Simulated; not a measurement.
**Structures of Ge3P2: which is lowest?**

Plane-wave DFT with scalar-relativistic PAW potentials, cutoff 420 eV, Γ-centred meshes chosen by cell and gap, Gaussian smearing with energies taken to zero width. Every cell was relaxed (cell and atoms) in a run of its own, within the symmetry of its start. Functional: PBE.

Relaxed structures (starts from databases or built by putting these elements on another compound's sites):
A. P-3m1, 5 atoms in the computed cell, a = 4.516 Å, c = 5.497 Å; sites (symmetry × multiplicity) Ge -3m. × 1 + 3m. × 2, P 3m. × 2; start: built
B. Pn-3m, 10 atoms in the computed cell, a = 6.066 Å; sites (symmetry × multiplicity) Ge -42.m × 6, P .-3m × 4; start: built

Rank them by energy. Could pressure change the order?

| structure | group | E − E(lowest) (meV/atom) | V (Å³/atom) | gap on mesh (eV) |
| --- | --- | --- | --- | --- |
| A | P-3m1 | 0.0 | 19.41 | 0.00 |
| B | Pn-3m | 66 | 22.32 | 0.00 |

A is lowest, 66 meV/atom under B. The lowest is also the densest of these, so pressure wouldn't bring one of the others in at first order. Other structures may lie lower than all of these, and vibrations aren't counted.

Time and hardware: of two timed runs behind this (PBE cell relaxation; inputs of 5 to 10 atoms), the shorter needed 65 s of wall time and the longer 2.8 min, on one thread of Arm Neoverse V2. The hosts were shared, so the times are rough. The program was a development build.
